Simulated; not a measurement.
Level of theory: DFT PBE, scalar-relativistic, plane waves, PAW. All cells share a 420 eV cutoff and Γ-centred k meshes spaced about 0.3 Å⁻¹ or finer (0.25 for metals, 2π included). No spin polarisation.

Temperature and zero-point effects are left out.

Compare these two cells of Be2ZnSO3, each relaxed at this level.

A. Space group Cm (No. 8), monoclinic, a = 5.288 Å, b = 6.700 Å, c = 5.703 Å, β = 104.4°. Around Be lie 2 O at 1.55 Å and 1 O at 1.66 Å; Zn is surrounded by 2 O at 1.93 Å and 1 S at 2.26 Å; around S lie 1 O at 1.71 Å and 1 Zn at 2.26 Å; O on a site of symmetry 1 is surrounded by 2 Be at 1.55 Å and 1 Zn at 1.93 Å; around O on a site of symmetry m lie 2 Be at 1.66 Å and 1 S at 1.71 Å.

B. Space group P3m1 (No. 156), trigonal, a = 2.738 Å, c = 11.000 Å. Around Be on its first site lie 4 O at 1.65–1.69 Å; Be on its second site is surrounded by 4 O at 1.65–1.71 Å; Zn is surrounded by 1 O at 2.11 Å; around S lies 1 O at 1.52 Å; O on its first site is surrounded by 1 S at 1.52 Å and 1 Be at 1.69 Å; 2 more sites not described.

Task: Which is lower in energy, and by how much?

Result: A is lower, by 44 meV/atom. A has space group Cm (No. 8), 14.0 Å³/atom and a gap of 2.52 eV on its mesh; B has space group P3m1 (No. 156), 10.2 Å³/atom and no gap. Counting O atoms around Be, S and Zn (those within 1.25 times the shortest such distance or 1.15 times the sum of covalent radii), A has Be 3, Zn 2, S 1 and B has Be 4, Zn 1, S 1. Both come from trial cells of a structure search.

Weakly bound directions are ill-defined at this level, which has no dispersion term (P3m1), and this can change margins and order among such cells. Kohn–Sham gaps at this level usually fall short of measured ones. Trial moments fell under 0.15 μB along the way in P3m1; another start might hold them. With atoms moved at random, A and B came back.

Wall time of the runs, where recorded: PBE single point (2 runs, 7 atoms), 13 to 14 s each on one thread; PBE cell relaxation (2 runs, 7 atoms), 61 to 68 s each on one thread; PBE phonon run, 3.8 min on 3 threads. They ran on Intel Xeon 6975P-C (Granite Rapids). Launch command of the longest: `dft run input.yaml --threads 3 --pin off --max-ram 7680MiB --backend cpu --events-out ev --progress --plain --runs-dir out`. Each time covers all that its run computed. The hosts were shared, so the times are rough. The program was a development build.
